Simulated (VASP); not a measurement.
# ZnSe: convergence, charged layer

ZnSe, sheet, 4 atoms in the cell. PBEsol; PAW potentials Se, Zn (PBE set). VASP 6.6.1.

Wanted: energies over the neutral cell within 0.003 eV.

Starting cell: layer relaxed first with the same functional; Charge step (e per cell): 0.1.

POSCAR of the starting run:
```
ZnSe
1.0
    4.0123010787      0.0000000000      0.0000000000
    0.0000000000      4.0123010787      0.0000000000
    0.0000000000      0.0000000000     16.9868247203
Se Zn
2 2
Direct
    0.0000000000      0.0000000000      0.5879159222
    0.5000000000      0.5000000000      0.4120840778
    0.5000000000      0.0000000000      0.5000000000
    0.0000000000      0.5000000000      0.5000000000
```

The series start from vacuum (Å): 14; truncation: LCOARSEN F, default padding; k spacing (1/Å): 0.2; Smearing SIGMA (eV): 0.05; Cutoff ENCUT (eV): 360; PREC: Accurate; ALGO: Normal. Each series keeps the choices made before it, and each single choice may use up half of a tolerance. Times cover all steps of a run.

## Vacuum (Å)

| Vacuum (Å) | Energies over the neutral cell, largest deviation (eV) |
|---|---|
| 8 | 0.0001 |
| 11 | 0.0000 |
| 14 | 0.0000 |
| 18 (reference) | 0.0000 |

Chosen: 8, the loosest value from which every tighter one stays within half of the tolerance.

## Truncation

| Truncation | Energies over the neutral cell, largest deviation (eV) | Time (s) |
|---|---|---|
| LCOARSEN F, default padding | 0.0000 | 29 |
| LCOARSEN T | 0.0000 | 30 |
| IPAD 1, FACTOR 0.5 | 0.0732 | 36 |

Chosen: LCOARSEN F, default padding; no other choice that stays within half of the tolerance saves 30 % of the time.

## k spacing (1/Å)

| k spacing (1/Å) | Energies over the neutral cell, largest deviation (eV) | Time (s) |
|---|---|---|
| 0.5 | 0.0056 | 30 |
| 0.3 | 0.0025 | 29 |
| 0.2 | 0.0020 | 29 |
| 0.1 (reference) | 0.0000 | 59 |

Chosen: 0.1; the next looser run is off by more than half of the tolerance, so convergence isn't shown beyond this value.

## Smearing SIGMA (eV)

| Smearing SIGMA (eV) | Energies over the neutral cell, largest deviation (eV) |
|---|---|
| 0.2 | 0.0020 |
| 0.1 | 0.0006 |
| 0.05 | 0.0002 |
| 0.02 (reference) | 0.0000 |

Chosen: 0.1.

These runs use the 16 × 16 × 1 mesh, and narrower widths need denser meshes.

## Cutoff ENCUT (eV)

| Cutoff ENCUT (eV) | Energies over the neutral cell, largest deviation (eV) |
|---|---|
| 280 | 0.0001 |
| 320 | 0.0002 |
| 360 | 0.0001 |
| 500 (reference) | 0.0000 |

Chosen: 280.

## PREC

| PREC | Energies over the neutral cell, largest deviation (eV) | Time (s) |
|---|---|---|
| Accurate | 0.0000 | 38 |
| Normal | 0.0000 | 22 |

Chosen: Normal, the fastest of those that stay within half of the tolerance.

## ALGO

| ALGO | Energies over the neutral cell, largest deviation (eV) | Time (s) |
|---|---|---|
| Normal | 0.0000 | 22 |
| Fast | 0.0000 | 25 |

Chosen: Normal.

## All choices together

| Input | Energies over the neutral cell, largest deviation (eV) |
|---|---|
| uniform background, no truncation (naive) | 0.1444 |
| chosen settings | 0.0008 |
| reference settings throughout | 0.0000 |

The chosen settings stay within the tolerance of the reference run, but the reference itself isn't shown to be converged in: k spacing (1/Å).

Values of the reference run: Energies over the neutral cell: 0.5262, 0.2793, 0 eV over the neutral cell.

## The input

INCAR.step1:
```
PREC = Normal
ENCUT = 280
EDIFF = 1E-6
ISMEAR = 0
SIGMA = 0.1
LREAL = F
LASPH = T
ALGO = Normal
NELM = 150
LWAVE = F
LCHARG = F
GGA = PS
KPAR = 4
KERNEL_TRUNCATION/LTRUNCATE = T
KERNEL_TRUNCATION/IDIMENSIONALITY = 2
KERNEL_TRUNCATION/ISURFACE = 3
KERNEL_TRUNCATION/LCOARSEN = F
```

INCAR.step2, as INCAR.step1 but for:
```
+ NELECT = 35.9
```

INCAR.step3 changes the same tag again: NELECT = 35.95.

KPOINTS:
```
Automatic mesh
0
Gamma
  16 16 1
  0 0 0
```

POSCAR:
```
ZnSe
1.0
    4.0123010787      0.0000000000      0.0000000000
    0.0000000000      4.0123010787      0.0000000000
    0.0000000000      0.0000000000     10.9868247203
Se Zn
2 2
Direct
    0.0000000000      0.0000000000      0.6359275676
    0.5000000000      0.5000000000      0.3640724324
    0.5000000000      0.0000000000      0.5000000000
    0.0000000000      0.5000000000      0.5000000000
```

Commands (each step's output is kept before the next begins):
```
cat potpaw_PBE.64/Se/POTCAR potpaw_PBE.64/Zn/POTCAR > POTCAR
cp INCAR.step1 INCAR
mpirun -np 4 vasp_std > vasp.out
rm WAVECAR CHG
cp INCAR.step2 INCAR
mpirun -np 4 vasp_std > vasp.out
rm WAVECAR CHG
cp INCAR.step3 INCAR
mpirun -np 4 vasp_std > vasp.out
```

Limits: An infinite charged layer has no vacuum level far away: the truncated interaction sets the zero in the layer itself, so the energy per hole falls with the charge and equals the ionisation potential only at small charge.

The chosen input took VASP 6.6.1 22 s on 4 cores (Intel Xeon 6975P-C (Granite Rapids)), a shared host.

## An input that fails: truncation along an axis in the plane

It runs to its end, but against the unchanged starting input it is off by 2.5797 eV in the energies over the neutral cell.

Changes against the starting input:
```
(all steps)
- KERNEL_TRUNCATION/ISURFACE = 3
+ KERNEL_TRUNCATION/ISURFACE = 1
```
